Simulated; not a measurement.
All numbers below come from an electronic-structure code, DFT PBE, scalar-relativistic, plane waves, PAW, and for the lanthanide a 4f-in-core norm-conserving potential. All cells share a 690 eV cutoff and Γ-centred k meshes spaced at most about 0.3 Å⁻¹ (about 0.25 or finer for metals, 2π included). No spin polarisation.

Each guess is relaxed in cell and atoms at zero pressure, on a coarse mesh first where it starts far from rest and then on a converged one. The steps can't lower the symmetry of the start, but it can rise. Energies are static (0 K, no zero-point motion).

Two unrelaxed guesses for HoSbTe3:

A.

```xyz
5
Lattice="6.0560 0.0000 0.0000 -3.0280 5.2446 0.0000 0.0000 0.0000 5.0022" Properties=species:S:1:pos:R:3 pbc="T T T"
Ho    0.0000    0.0000    0.0000
Sb    0.0000    0.0000    2.5011
Te    3.0280    0.0000    2.5011
Te   -1.5140    2.6223    2.5011
Te    1.5140    2.6223    2.5011
```

B.

```xyz
5
Lattice="5.3018 0.0000 0.0000 0.0000 5.3018 0.0000 0.0000 0.0000 5.3018" Properties=species:S:1:pos:R:3 pbc="T T T"
Ho    0.0000    0.0000    0.0000
Sb    2.6509    2.6509    2.6509
Te    0.0000    2.6509    2.6509
Te    2.6509    0.0000    2.6509
Te    2.6509    2.6509    0.0000
```

Problem. Do they relax into the same structure? If not, which is lower?

Solution. No. B ends lower, by 176 meV/atom. A: P6/mmm at 31.8 Å³/atom → P6/mmm at 42.0 Å³/atom; B: Pm-3m at 29.8 Å³/atom → Pm-3m (cubic perovskite type) at 36.1 Å³/atom. Counting Sb or Te atoms around Ho (for each partner element, those within 1.25 times its shortest distance or 1.15 times the sum of covalent radii, where it is the nearest in units of that sum or under 1.3; the shortest distance is added where it exceeds 1.18 times the sum of covalent radii), the end of A has Ho 2 and the end of B has Ho 12 from 4.0 Å. End of A. Conventional cell: a = 6.509 Å, c = 5.729 Å. Around Ho lie 2 Sb at 2.86 Å; Sb is surrounded by 2 Ho at 2.86 Å and 6 Te at 3.25 Å; Te is surrounded by 2 Sb at 3.25 Å and 4 Te at 3.25 Å. End of B. Conventional cell: a = 5.653 Å. Ho has 12 Te at 4.00 Å; Sb has 6 Te at 2.83 Å; Te has 2 Sb at 2.83 Å, 4 Ho at 4.00 Å and 8 Te at 4.00 Å.

Ends held by symmetry can be saddle points. Neither end is the lowest form computed: that has space group P4/mmm (No. 123) and lies 199 meV/atom below the better end. Even the lowest of the cells shown lies +0.10 eV/atom against the elements. These runs have no spin–orbit coupling, which can matter for Sb and Te. Some types were kept out of the candidates beforehand, so the set may lack a known form.

The lanthanide is trivalent by construction, without f bands, f moments or other valences. The reference runs of the other elements, and any phases without the lanthanide, used 420 eV, which shifts energies against them by under 10 meV/atom. The lanthanide's reference is the lowest of its hcp, dhcp and fcc cells.
